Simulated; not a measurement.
Level of theory: DFT PBE, scalar-relativistic, plane waves, PAW. All cells share a 420 eV cutoff and Γ-centred k meshes spaced at most about 0.3 Å⁻¹ (about 0.25 or finer for metals, 2π included). No spin polarisation.

All energies are static (0 K, no zero-point motion).

Two forms of Ti2Si3 were relaxed alike.

A.

```
Ti Si
1.0
     3.61796    0.00000    0.00000
    -1.80898    3.13324    0.00000
     0.00000    0.00000    7.18753
Ti Si
2 3
Direct
  0.33333 0.66667 0.19507
  0.66667 0.33333 0.80493
  0.00000 0.00000 0.00000
  0.33333 0.66667 0.57950
  0.66667 0.33333 0.42050
```

B.

```
Ti Si
1.0
     2.44542    1.41186    3.66434
    -2.44542    1.41186    3.66434
     0.00000   -2.82373    3.66434
Ti Si
2 3
Direct
  0.62495 0.62495 0.62495
  0.37505 0.37505 0.37505
  0.50000 0.00000 0.00000
  0.00000 0.50000 0.00000
  0.00000 0.00000 0.50000
```

**Question.** Which is lower in energy, and by how much?

**Answer.** A is lower, by 129 meV/atom. A has the La2O3 (A sesquioxide) type, space group P-3m1 (No. 164), 16.3 Å³/atom and no gap on its mesh; B has space group R-3m (No. 166), 15.2 Å³/atom and no gap. Counting Si atoms around Ti (those within 1.25 times the shortest such distance or 1.15 times the sum of covalent radii, 1.27 where that leaves under three), A has Ti 7 and B has Ti 9. A and B both hold Si–Si nets. The lower one is the more open, so pressure narrows the difference. In A, Ti is surrounded by 7 Si at 2.52–2.76 Å; around Si on a site of symmetry -3m lie 6 Ti at 2.52 Å; Si on a site of symmetry 3m has 3 Si at 2.38 Å and 4 Ti at 2.64–2.76 Å. In B, Ti is surrounded by 9 Si at 2.69–2.80 Å, 1 Ti at 2.75 Å and 3 Ti at 2.97 Å; Si has 4 Si at 2.45 Å and 6 Ti at 2.69–2.80 Å. Both come from invented guesses.

Cells relaxed within their symmetry can be saddle points.
